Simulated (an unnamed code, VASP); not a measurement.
Two plane-wave programs on InPd

INCAR

```
PREC = Accurate ; ENCUT = 600
EDIFF = 1E-7 ; ISMEAR = -1
SIGMA = 0.05 ; LREAL = F
LASPH = T ; NELM = 80
ALGO = Fast ; ISIF = 3
LWAVE = F ; LCHARG = F
GGA = PE ; IBRION = 2
NSW = 60 ; EDIFFG = -0.005
```

The input KPOINTS:

```
Automatic mesh
0
Gamma
  8 8 8
```

File POSCAR:

```
InPd
1.0
    0.0000000000      2.7460700000      2.7460700000
    2.7460700000      0.0000000000      2.7460700000
    2.7460700000      2.7460700000      0.0000000000
In Pd
1 1
Direct
    0.0000000000      0.0000000000      0.0000000000
    0.5000000000      0.5000000000      0.5000000000
```

Contents of input.yaml:

```yaml
crystal:
  lattice:
    - [0.0, 2.74607, 2.74607]
    - [2.74607, 0.0, 2.74607]
    - [2.74607, 2.74607, 0.0]
  atoms:
    - { symbol: In, position: [0.0, 0.0, 0.0] }
    - { symbol: Pd, position: [0.5, 0.5, 0.5] }
hamiltonian:
  xc: pbe
  pseudopotentials: { kind: paw }
kpoints:
  mp_grid: { grid: [8, 8, 8] }
scf:
  occupations: { method: fermi_dirac, width: 0.05 }
output:
  forces: true
  stress: true
  eigenvalues: true
relax:
  f_tol: 0.01
  max_steps: 40
  cell: { stress_tol: 0.05 }
```

The cell was built by a generator and needn't be a form met in nature.

Alike in both runs: task relaxation of cell and atoms; functional PBE; k mesh 8 × 8 × 8; occupations fermi-dirac, width 0.05 eV; no spin polarisation.

```csv
,VASP,unnamed code
version,VASP 6.6.1,unnamed code
potentials or method,"VASP PAW PBE potentials, release 64 (In_d, Pd)",unnamed-code PAW
plane-wave cutoff (eV),600,420
valence electrons in the cell,23,31
```

```csv
,VASP,unnamed code,unnamed code less VASP
"gap on the k mesh at the Fermi level, each at its own relaxed structure (eV)",none,none,-
relaxed volume (Å³/atom),20.76,20.75,-0.017
relaxed cell length with the largest relative difference (Å),3.887,3.886,-0.0010
```

A gap of «none» marks a metal or a gap that the smearing closes. The two sets of potentials don't hold the same shells in valence.

Caveats: the plane-wave basis is chosen anew once the cell has moved, so the energies of steps on either side of that aren't comparable (unnamed code).

Cost of the runs:

|  | VASP | unnamed code |
| --- | --- | --- |
| wall time | not given | 3.6 s |
| run on | 1 core | 2 threads |
| processor | AMD EPYC 9R45 (Zen 5) | Arm Neoverse V1 |
| launch command | `mpirun -np 1 vasp_std > vasp.out` | `dft run input.yaml --threads 2 --pin off --max-ram 5632MiB --backend cpu --events-out ev --progress --plain --runs-dir out` |

Each run was timed once on a host shared with other jobs, which can slow it. The unnamed code's time covers its whole relaxation, of 4 steps. The unnamed code was a development build. These times show the scale of the cost.
